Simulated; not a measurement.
# Formation energy of BeS

```yaml
crystal:
  lattice:
    - [0.00000, 2.43423, 2.43423]
    - [2.43423, 0.00000, 2.43423]
    - [2.43423, 2.43423, 0.00000]
  atoms:
    - { symbol: Be, position: [0.00000, 0.00000, 0.00000] }
    - { symbol: S, position: [0.25000, 0.25000, 0.25000] }
```

The cell comes from a relaxation on PAW files under the same functional, begun from a database entry that needn't be the ground state.

Computed with an electronic-structure code; functional r²SCAN, scalar-relativistic. Settings: a Γ-centred 10×10×10 k mesh, Fermi–Dirac smearing of 0.02 eV, no spin polarisation. Methods: LAPW: all electrons, basis error target 0.5 meV/atom; PAW: frozen-core files, cutoff 500 eV.

The elements are taken as Be hcp, S S6 rings, each relaxed on PAW files under the same functional and computed by the same method as the compound; zero-point and thermal terms are left out. The functional lacks long-range dispersion, which matters for the layered or molecular reference states. S6 rings stand in for α-S8.

The PAW files were made under PBE.

(1) Give the formation energy by each method, with the residual pressure at this cell and the LAPW gap.

(2) Give the LAPW value for one formula unit in kJ/mol.

(3) How does the cell move when LAPW relaxes it further?

Answers

(1) 

| method | ΔE(formation) (eV/atom) | P at this cell (GPa) | gap (eV) |
| --- | --- | --- | --- |
| LAPW | -1.247 | 0.05 | 3.59 |
| PAW | -1.248 | 0.01 | – |

(2) -1.247 eV/atom × 2 atoms × 96.485 kJ/(mol·eV) = -240.6 kJ/mol, at zero temperature and without zero-point motion.

(3) The volume goes from 14.424 to 14.428 Å³/atom (+0.03 %).

Run times: 3 timed runs behind this (inputs of 2 atoms) took 4.8 to 19 s of wall time each, on one thread of Arm Neoverse V1. Launch command: `dft run input.yaml --threads 1 --pin off --max-ram 2048MiB --backend cpu --events-out ev --progress --plain --runs-dir out`. The hosts were shared, so the times are rough. The program was a development build.
